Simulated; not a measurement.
## 4 guesses for AlCu6 and where they end

The calculation used an electronic-structure code, DFT PBE, scalar-relativistic, plane waves, PAW. All cells share a 420 eV cutoff and Γ-centred k meshes spaced about 0.3 Å⁻¹ or finer (0.25 for metals, 2π included). No spin polarisation in the final relaxations.

Each guess was relaxed in cell and atoms at zero pressure, within the symmetry of its start. All energies are static (0 K, no zero-point motion). Coordination counts all near atoms (those within 1.25 times the shortest distance at each site).

```csv
guess,made from,start group,V start (Å³/atom),end group,V end (Å³/atom),coordination at the end,gap on mesh (eV),E over the lowest end (meV/atom)
1,a cell proposed by chemical analogy,R-3,12.6,?,?,?,?,?
2,random cell,P4mm,15.9,P4/mmm,13.3,"Al 12, Cu 10",0,139
3,a cell proposed by chemical analogy,P6_3/m,12.6,P6_3/m,12.3,"Al 12, Cu 12",0,0
4,random cell,Fm-3m,13.0,Fm-3m,13.4,"Al 12, Cu 10",0,117
```

Guess 1 as it starts:

```
Al Cu
1.0
     3.45550    1.99503    2.13267
    -3.45550    1.99503    2.13267
     0.00000   -3.99007    2.13267
Al Cu
1 6
Direct
  0.00000 0.00000 0.00000
  0.28571 0.14286 0.57143
  0.71429 0.85714 0.42857
  0.57143 0.28571 0.14286
  0.42857 0.71429 0.85714
  0.14286 0.57143 0.28571
  0.85714 0.42857 0.71429
```

Question: Predict the end of this guess and its energy over the lowest end.

Answer: It ends in Al and Cu ordered on fcc sites, space group R-3 (No. 148), with a = 6.856 Å, c = 6.339 Å, 12.3 Å³/atom and no gap; its coordination is Al 12, Cu 12. It lies 2 meV/atom over the lowest end, within the noise of guess 3 and below guess 4. Counting all near atoms, this end and the lowest (guess 3) both have Al 12, Cu 12.

```yaml
crystal:
  lattice:
    - [3.42822, 1.97928, 2.11285]
    - [-3.42822, 1.97928, 2.11285]
    - [0.00000, -3.95857, 2.11285]
  atoms:
    - { symbol: Al, position: [0.00000, 0.00000, 0.00000] }
    - { symbol: Cu, position: [0.28645, 0.14418, 0.57194] }
    - { symbol: Cu, position: [0.71355, 0.85582, 0.42806] }
    - { symbol: Cu, position: [0.57194, 0.28645, 0.14418] }
    - { symbol: Cu, position: [0.42806, 0.71355, 0.85582] }
    - { symbol: Cu, position: [0.14418, 0.57194, 0.28645] }
    - { symbol: Cu, position: [0.85582, 0.42806, 0.71355] }
```

Formation energies are uncorrected and refer to the elements' standard structures at the same level.

Question: Is the lowest end bound against the elements?

Answer: Yes: its formation energy is −0.11 eV/atom. It lies below the elements, which doesn't yet make it stable against other compounds or structures.

The k mesh leaves some 4 meV/atom of noise in the energy of each metallic cell. With atoms moved at random, R-3 came back. Without a clear test, and held by symmetry: P6_3/m, Fm-3m and P4/mmm. A lower structure may well exist outside this small set. Some candidate types were left out of the draw beforehand, so a known form may be missing.

The two lowest ends can't be ranked: R-3 and P6_3/m share twelvefold coordination and 12.3 Å³/atom, and their energies agree within the noise. The P4/mmm and Fm-3m ends are looser, with Cu at 10 neighbours, and lie 139 and 117 meV/atom up. That penalty is about as large as the whole formation energy, so bad packing cancels the gain from alloying. Metallic bonding through delocalised s and p electrons, with a nearly full Cu d shell, has little directional preference and rewards dense packing. Volume alone doesn't order the two looser cells, however.

In the R-3 cell each Al has only Cu neighbours, which favours Al–Cu bonding through mixing of Al sp with Cu states and probably accounts for much of the binding. The fcc arrangement fits the known copper-rich solid solution of Al. Whether the ordering seen here would survive at finite temperature remains open, because configurational entropy favours a disordered distribution of Al over the fcc sites.

Timing: 8 of the runs behind this (PBE cell relaxation; inputs of 7 to 14 atoms) took 6.5 s to 2.2 min of wall time each (median 31 s), on one thread of Intel Xeon 6975P-C (Granite Rapids). Launch command: `dft run input.yaml --threads 1 --pin off --max-ram 2560MiB --backend cpu --events-out ev --progress --plain --runs-dir out`. The hosts were shared, and the program was a development build.
